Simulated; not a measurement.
Input deck for the program, then the block of the output on the nuclei.

The cell is a structure deposited in the COD, relaxed with PBE at fixed cell and then changed (volume scaled by 0.96, ions relaxed).

```yaml
crystal:
  lattice:
    - [4.9225593004, 0.0, 0.0]
    - [0.0, 4.9817483902, 0.0]
    - [-0.873127858, 0.0, 5.0548666457]
  atoms:
    - { symbol: Ta, position: [0.2937587584, 0.0456425054, 0.2158613039] }
    - { symbol: Ta, position: [0.7062412416, 0.5456425054, 0.2841386961] }
    - { symbol: Ta, position: [0.7062412416, 0.9543574946, 0.7841386961] }
    - { symbol: Ta, position: [0.2937587584, 0.4543574946, 0.7158613039] }
    - { symbol: "N", position: [0.4428338356, 0.7558993651, 0.4797965817] }
    - { symbol: "N", position: [0.5571661644, 0.2558993651, 0.0202034183] }
    - { symbol: "N", position: [0.5571661644, 0.2441006349, 0.5202034183] }
    - { symbol: "N", position: [0.4428338356, 0.7441006349, 0.9797965817] }
    - { symbol: O, position: [0.0620946046, 0.3258170329, 0.3467165315] }
    - { symbol: O, position: [0.9379053954, 0.8258170329, 0.1532834685] }
    - { symbol: O, position: [0.9379053954, 0.6741829671, 0.6532834685] }
    - { symbol: O, position: [0.0620946046, 0.1741829671, 0.8467165315] }
kpoints:
  mp_grid: { grid: [6, 6, 6] }
scf:
  occupations: { method: fermi_dirac, width: 0.02 }
hamiltonian:
  xc: pbe
  pseudopotentials: { kind: paw }
output:
  forces: true
  stress: true
  populations: true
  efg:
    quadrupole_moments_barn: { Ta: 3.17, "N": 0.02044, O: -0.02558 }
    contact_densities: true
relax:
  f_tol: 0.02
  max_steps: 60
```

```sh
dft run input.yaml --threads 4 --pin off --max-ram 8192MiB --backend cpu --events-out ev --progress --plain --runs-dir out
```

The run relaxes the ions first, and the block belongs to the relaxed positions.

Of the output, the block on the nuclei alone is shown; the set-up, the SCF iterations, energies, forces and stress are cut. One atom of each set with nearly equal values is shown.

```
--- PAW observables at the nuclei: V_zz in 10²¹ V/m², potentials from the cell's mean, atoms counted from 1 ---
  atom   1  Ta V_zz =   -14.910027   η = 0.5963   by run symmetry: allowed   C_q = -1142.8574 MHz
            electrostatic potential = -14494.048061 V   contact ρ = 8154519.799137 e/Å³
  atom   5  N  V_zz =    +1.083496   η = 0.6686   by run symmetry: allowed   C_q = +0.5355 MHz
            electrostatic potential = -525.174044 V   contact ρ = 1414.535509 e/Å³
  atom   9  O  V_zz =    -2.720246   η = 0.8090   by run symmetry: allowed   C_q = +1.6825 MHz
            electrostatic potential = -632.613871 V   contact ρ = 2156.620732 e/Å³
```

The relaxation (5 steps) took 46 s of wall time (2.7 min of CPU time) and 0.94 GiB at its peak, on 4 threads of Intel Xeon Platinum 8259CL CPU @ 2.50GHz (Skylake/Cascade Lake) (x86_64; 16 cores open to the job, memory cap 8.0 GiB, no GPU), a shared host with a load of 0.7 a core.

Without spin–orbit coupling the gradients at and beside Ta can be off by some per cent, at some sites by more. With these PAW files V_zz is typically within 2 to 3 % of all-electron values, but misses above 10 % occur on Ta. At this changed cell the PBE pressure is 15 GPa.
